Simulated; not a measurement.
Piezoelectric tensor of BeH2

The calculation used DFT PBE, scalar-relativistic, plane waves, PAW. Cutoff 420 eV, 6×6×6 k-points (Γ-centred), fixed occupations. No spin polarisation.

Relaxed structure:
```
Be H
1.0
    -3.57613    3.57613    3.57613
     3.57613   -3.57613    3.57613
     3.57613    3.57613   -3.57613
Be H
6 12
Direct
  0.25000 0.75000 0.50000
  0.50000 0.75000 0.25000
  0.25000 0.50000 0.75000
  0.75000 0.25000 0.50000
  0.50000 0.25000 0.75000
  0.75000 0.50000 0.25000
  0.26582 0.71050 0.26582
  0.28950 0.55532 0.55532
  0.44468 0.00000 0.73418
  0.00000 0.73418 0.44468
  0.44468 0.73418 0.00000
  0.73418 0.00000 0.44468
  0.55532 0.55532 0.28950
  0.00000 0.44468 0.73418
  0.26582 0.26582 0.71050
  0.55532 0.28950 0.55532
  0.71050 0.26582 0.26582
  0.73418 0.44468 0.00000
```

The cell was found from a structure generator's guess, not taken from experiment.

Task: Give the relaxed-ion proper piezoelectric stress tensor e_iJ (C/m², Voigt columns xx yy zz yz xz xy).

Result:
```
x   0.000 0.000 0.000 0.029 0.000 0.000
y   0.000 0.000 0.000 0.000 0.029 0.000
z   0.000 0.000 0.000 0.000 0.000 0.029
```
Signs follow the orientation of the cell as given.

Task: With the elastic constants (GPa, Voigt order)
```
35.2  3.7  3.7  0.0  0.0  0.0
 3.7 35.2  3.7  0.0  0.0  0.0
 3.7  3.7 35.2  0.0  0.0  0.0
 0.0  0.0  0.0 18.8  0.0  0.0
 0.0  0.0  0.0  0.0 18.8  0.0
 0.0  0.0  0.0  0.0  0.0 18.8
```
find the strain coefficients d = e·C⁻¹ (pC/N).

Result:
```
x   0.00 0.00 0.00 1.54 0.00 0.00
y   0.00 0.00 0.00 0.00 1.54 0.00
z   0.00 0.00 0.00 0.00 0.00 1.54
```

Run time: the PBE elastic-constant run behind this (18 atoms in its input) took 6.6 min on one thread of Arm Neoverse V1, with a peak memory of 0.56 GiB. The command was `dft run input.yaml --threads 1 --pin off --max-ram 2560MiB --backend cpu --events-out ev --progress --plain --runs-dir out`. The host was shared, so the time is rough. The program was a development build.
